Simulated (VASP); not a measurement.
# Find the fault: SiH₂Cl₂, NMR shieldings and orbital susceptibility

SiH₂Cl₂, molecule in box, 5 atoms in the cell. LDA, GIPAW shieldings; PAW potentials Cl_GW, Si_GW, H_GW (LDA set).

The run ends normally, but its results are wrong: span off by up to 19.8 ppm; isotropic shielding off by up to 5.9 ppm.

The input:

INCAR:
```
SYSTEM = SiH2Cl2
GGA = CA ; PREC = Accurate
ENCUT = 450 ; EDIFF = 1E-7
LREAL = .FALSE. ; LASPH = .TRUE.
ALGO = Normal ; NELM = 120
LWAVE = .FALSE. ; LCHARG = .FALSE.
LCHIMAG = .TRUE. ; LNMR_SYM_RED = .TRUE.
NLSPLINE = .TRUE. ; ISMEAR = 1
SIGMA = 1.0
```

KPOINTS:
```
k-points
0
Gamma
  1 1 1
```

POSCAR:
```
SiH2Cl2
1.0
   10.4300000000      0.0000000000      0.0000000000
    0.0000000000     10.5600000000      0.0000000000
    0.0000000000      0.0000000000     10.9300000000
Cl Si H
2 1 2
Direct
    0.3833844660      0.4705776477      0.6341857292
    0.4060977967      0.6211647727      0.3658142708
    0.4958389281      0.5010416705      0.4843046642
    0.5164717143      0.3788352273      0.4218801482
    0.6166155340      0.5605397727      0.5247712662
```

Commands:
```
cat potpaw_LDA.64/Cl_GW/POTCAR potpaw_LDA.64/Si_GW/POTCAR potpaw_LDA.64/H_GW/POTCAR > POTCAR
mpirun -np 4 vasp_std > vasp.out
```

## Answer

Cause: smearing meant for metals.

Changes that mend it:
```
- ISMEAR = 1
- SIGMA = 1.0
+ ISMEAR = 0
+ SIGMA = 0.01
```

The working inputs serve as the yardstick here. Their own meshes and cutoffs needn't be converged.

Time and hardware: 3 timed runs behind this (inputs of 5 atoms) took 2.3 to 71 min of wall time each, on 4 MPI ranks of Intel Xeon Platinum 8559C (Emerald Rapids). Of these: LDA relaxation, 71 min. The hosts were shared with other jobs.
